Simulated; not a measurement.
The cell is AlIn₃N₄ as one 8-atom ordering (Pmm2) on the zincblende lattice; cell and atoms were relaxed with r2SCAN. Space group Pmm2 (No. 25), orthorhombic; a = 3.402 Å, b = 6.874 Å, c = 4.833 Å in the conventional setting, 14.13 Å³ an atom. Al is surrounded by 4 N at 1.90–1.96 Å; N is surrounded by 2 Al at 1.96 Å and 2 In at 2.18 Å; In is surrounded by 4 N at 2.13–2.18 Å; N is surrounded by 1 Al at 1.90 Å and 3 In at 2.15–2.17 Å; In is surrounded by 4 N at 2.14–2.17 Å; N is surrounded by 4 In at 2.13–2.14 Å.

```xyz
8
Lattice="3.4022 0.0000 0.0000 0.0000 6.8738 0.0000 0.0000 0.0000 4.8328" Properties=species:S:1:pos:R:3 pbc="T T T"
Al    0.0000    0.0000   -0.0181
N     1.7011    0.0000    0.9624
In    1.7011    1.6266    2.4121
N     0.0000    1.5564    3.7292
In    0.0000    3.4369   -0.0124
N     1.7011    3.4369    1.2839
In    1.7011    5.2472    2.4121
N     0.0000    5.3173    3.7292
```

3 runs of a plane-wave code on this cell differ in the functional (and in the settings that go with it). Levels are in eV from each run's valence top; v1 is the last filled band, c1 the first empty one.

Run A, mean stress -1.4 GPa (compression positive):
```
point     v2     v1    c1    c2
    X  -1.31  -0.83  4.53  4.69
    S  -2.00  -1.79  5.65  5.86
    Y  -0.48  -0.01  4.16  4.37
    Z  -0.72  -0.65  4.77  5.19
    U  -0.79  -0.67  5.46  5.48
    R  -1.45  -1.42  6.89  6.95
```

Run B, mean stress -1.2 GPa (compression positive):
```
point     v2     v1    c1    c2
    X  -1.30  -0.81  3.82  3.98
    S  -1.98  -1.77  4.92  5.13
    Y  -0.47   0.00  3.44  3.65
    Z  -0.72  -0.64  4.04  4.46
    U  -0.79  -0.66  4.74  4.75
    R  -1.43  -1.41  6.15  6.21
```

Run C, mean stress 0.0 GPa (compression positive):
```
point     v2     v1    c1    c2
    X  -1.24  -0.78  3.22  3.37
    S  -1.87  -1.68  4.21  4.45
    Y  -0.45   0.00  2.69  2.93
    Z  -0.70  -0.60  3.28  3.67
    U  -0.76  -0.62  3.95  3.97
    R  -1.37  -1.34  5.28  5.33
```

Problem. Match the runs to r2SCAN, HSE06, PBE0.

Solution. A is PBE0, B is HSE06, C is r2SCAN. In order of the gap: r2SCAN 0.59, HSE06 1.27, PBE0 1.95 eV. The stress vanishes for r2SCAN, which relaxed the cell.

Values at 0 K without nuclear motion; spin polarisation is off, and the phase may be a hypothetical one.

No spin-orbit coupling is included; it can move band edges with weight on the heavy atoms by tenths of an eV.

The program warns that its thresholds are loose for a hybrid's stress.

The meshes of the hybrids are coarse, so their gaps aren't converged to the digits shown.

Wall-clock times with 8 atoms in the input: PBE band structure, 7.2 s; r2SCAN single point, 12 s; PBE relaxation, 31 s; r2SCAN relaxation, 33 s; HSE06 single point, 58 s; PBE0 single point, 60 s. They ran on 4 threads of AMD EPYC 9B14 (Zen 4). Launch command: `dft run input.yaml --threads 4 --pin off --max-ram 6451MiB --backend cpu --events-out ev --progress --plain --runs-dir out`. Each time covers all that its run computed. The hosts were shared, so the times are rough. The program was a development build.
